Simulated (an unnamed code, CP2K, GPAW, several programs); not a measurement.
## CdSiN₂ (ordering on zincblende): methods side by side

CdSiN₂ as one 4-atom ordering (R3m) on the zincblende lattice, relaxed with r2SCAN in the unnamed code, was computed with several methods. Space group R3m (No. 160), trigonal; a = 3.128 Å, c = 17.175 Å in the conventional setting, 12.13 Å³ an atom. Around Cd lie 4 N at 2.15–2.30 Å; around Si lie 4 N at 1.62–1.92 Å; around N lie 1 Si at 1.62 Å and 3 Cd at 2.15 Å; around N lie 3 Si at 1.92 Å and 1 Cd at 2.30 Å. Values at 0 K without nuclear motion; spin polarisation is off, and the phase may be a hypothetical one.

```
CELL_PARAMETERS angstrom
1.56391 0.90292 5.72500
-1.56391 0.90292 5.72500
0.00000 -1.80584 5.72500
ATOMIC_POSITIONS crystal
Cd 0.99670 0.99670 0.99670
Si 0.49231 0.49231 0.49231
N 0.39799 0.39799 0.39799
N 0.86299 0.86299 0.86299
```

Gaps and times are for a single point on this cell; volume and bulk modulus come from each method's own relaxation or energy curve at fixed shape, which is too stiff where a cell has free coordinates or axes. Times are rough, from shared hosts (Arm Neoverse V1), and each method has its own mesh and cell size. A double dagger marks a value from a curve with shape and coordinates held. Gaps from k meshes are read at a limited set of points (mesh, symmetry points, PBE's band edges), so each method's own least gap may be somewhat smaller. Minimal bases can be far off for gaps. d marks a direct gap, i an indirect one (no mark: not told apart), a dash a value that wasn't computed or didn't pass its checks.

```tsv
method	kind	gap (eV)	own volume (Å³/atom)	bulk modulus (GPa)	atoms computed	processor time
light PBE (260 eV and a coarse mesh)	light plane-wave	0	–	–	4	1.7 s
PBE	semilocal	overlap 0.01	12.48	161‡	4	14 s
PBE/single zeta (GPAW)	small basis	overlap 0.09	–	–	4	–
PBE/SZV (CP2K)	small basis	overlap 0.02	–	–	4	–
r2SCAN	semilocal	0	12.13	181‡	4	33 s
PBE/DZVP (CP2K)	small basis	overlap 0.01	12.59‡	156‡	4	–
```

Volumes against r2SCAN's: PBE +2.9 %.

With PBE and r2SCAN the bands overlap or touch, or nearly. Semilocal functionals can close a real gap, so this doesn't show a metal; small gaps of other methods may in turn close between the points read or with spin-orbit coupling, and the solid may be a semimetal.

Spin-orbit coupling is left out.
